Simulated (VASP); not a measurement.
Runs of VASP 6.6.1 on InP. All rows change the cell; the cell of one of them follows. It takes space group I-4m2 (No. 119, tetragonal). The conventional cell has a = 4.151 Å, b = 4.151 Å, c = 5.908 Å, α = 90.00°, β = 90.00°, γ = 90.00°. In (site symmetry -4m2) has 4 P at 2.55 Å as nearest neighbours. Around P (site symmetry -4m2) lie 4 In at 2.55 Å. The cell was built by a generator and needn't be a form met in nature.

```csv
level,cell,k mesh,smearing,exchange at q = 0,grid for exact exchange (PRECFOCK),screening parameter,gap on the mesh (eV),pressure (GPa)
PBE,biaxial_xy strain -0.6%,8 × 8 × 8,fermi-dirac 0.02 eV,-,-,-,0.64,2.5
r2SCAN,biaxial_xy strain -0.6%,8 × 8 × 8,gaussian 0.01 eV,-,-,-,1.09,0.8
r2SCAN,shear_111 strain -1.9%,8 × 8 × 8,gaussian 0.01 eV,-,-,-,(c),(b)
HSE06,hydrostatic strain +3.7%,6 × 6 × 6,fermi-dirac 0.02 eV,truncated,Normal,0.2079 1/A,0.68,(a)
```

Alike in all rows: task single point; potentials or basis VASP PAW PBE potentials, release 64 (In_d, P); no spin polarisation; cutoff (eV) 520.

Problem. Fill in the values left out.

Solution. (a) -6.1; (b) 1.2; (c) 1.05.

Caveats: spin-orbit coupling is left out, which moves the levels of the heavy elements; the PAW data sets were made with another functional, which shifts forces and pressure a little (some runs).

A k mesh can miss the band edges, and the runs leave out spin-orbit coupling on In.

Wall time of the runs with 2 atoms in the input: PBE single point, 34 s; r2SCAN single point (2 runs), 2 to 2.2 min each; HSE06 single point, 75 min. They ran on one MPI rank of Intel Xeon Platinum 8488C (Sapphire Rapids). Launch command: `mpirun -np 1 vasp_std > vasp.out`. This isn't a like-for-like benchmark. The hosts were shared with other jobs.
